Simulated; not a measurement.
4 guesses for Li and where they end

Method: DFT PBE, scalar-relativistic, plane waves, PAW. All cells share a 420 eV cutoff and Γ-centred k meshes spaced at most about 0.3 Å⁻¹ (about 0.25 or finer for metals, 2π included). No spin polarisation in the final relaxations.

Each guess was relaxed in cell and atoms at zero pressure, within the symmetry of its start. Temperature and zero-point effects are left out. Coordination counts all near atoms (those within 1.25 times the shortest distance at each site; a slash parts the counts of unlike sites).

| guess | made from | start group | V start (Å³/atom) | end group | V end (Å³/atom) | coordination at the end | gap on mesh (eV) | E over the lowest end (meV/atom) |
| --- | --- | --- | --- | --- | --- | --- | --- | --- |
| 1 | 5-, 6-connected net of one element | Pnnm | 18.7 | P6/mmm (simple hexagonal) | 20.2 | Li 8 | 0 | 44 |
| 2 | 4-, 6-connected net of one element | P4/mbm | 20.6 | P4/mbm | 21.5 | Li 5/6 | 0 | 186 |
| 3 | 4-, 6-connected net of one element | P-6m2 | 20.4 | P-6m2 | 20.3 | Li 10/12 | 0 | 0 |
| 4 | 4-, 6-connected net of one element | Pm-3m | 19.2 | ? | ? | ? | ? | ? |

Guess 4 as it starts:

Space group Pm-3m (No. 221). a = 5.120 Å, b = 5.120 Å, c = 5.120 Å, α = 90.00°, β = 90.00°, γ = 90.00°
```
atom  site  symmetry       x       y       z
  Li    3c    4/mm.m  0.5000  0.5000  0.0000
  Li    1b      m-3m  0.5000  0.5000  0.5000
  Li    3d    4/mm.m  0.5000  0.0000  0.0000
```

Problem. Predict the end of this guess and its energy over the lowest end.

Solution. It ends in space group Pm-3m (No. 221), with a = 5.413 Å, 22.7 Å³/atom and no gap. It lies 180 meV/atom over the lowest end, above guess 1 and within the noise of guess 2. Counting all near atoms, this end has Li 4/6 and the lowest (guess 3) has Li 10/12.

```
CELL_PARAMETERS angstrom
5.41272 0.00000 0.00000
0.00000 5.41272 0.00000
0.00000 0.00000 5.41272
ATOMIC_POSITIONS crystal
Li 0.50000 0.50000 0.00000
Li 0.00000 0.50000 0.50000
Li 0.50000 0.00000 0.50000
Li 0.50000 0.50000 0.50000
Li 0.50000 0.00000 0.00000
Li 0.00000 0.50000 0.00000
Li 0.00000 0.00000 0.50000
```

For metals, differences of a few meV/atom aren't resolved. Cells relaxed within their symmetry can be saddle points; a later kick test found a lower structure for Li P-6m2. The part of the Crystallography Open Database at hand lists Li in space groups No. 166, 191, 194, 225, 229; sharing a group (P6/mmm) doesn't make a cell the listed structure. Some candidate types were left out of the draw beforehand, so a known form may be missing.

Timing: 4 of the runs behind this (PBE cell relaxation; inputs of 3 to 8 atoms) took 14 to 43 s of wall time each, on one thread of various Arm Neoverse and Intel Xeon processors. Launch command of the longest: `dft run input.yaml --threads 1 --pin off --max-ram 2048MiB --backend cpu --events-out ev --progress --plain --runs-dir out`. The hosts were shared, and the program was a development build.
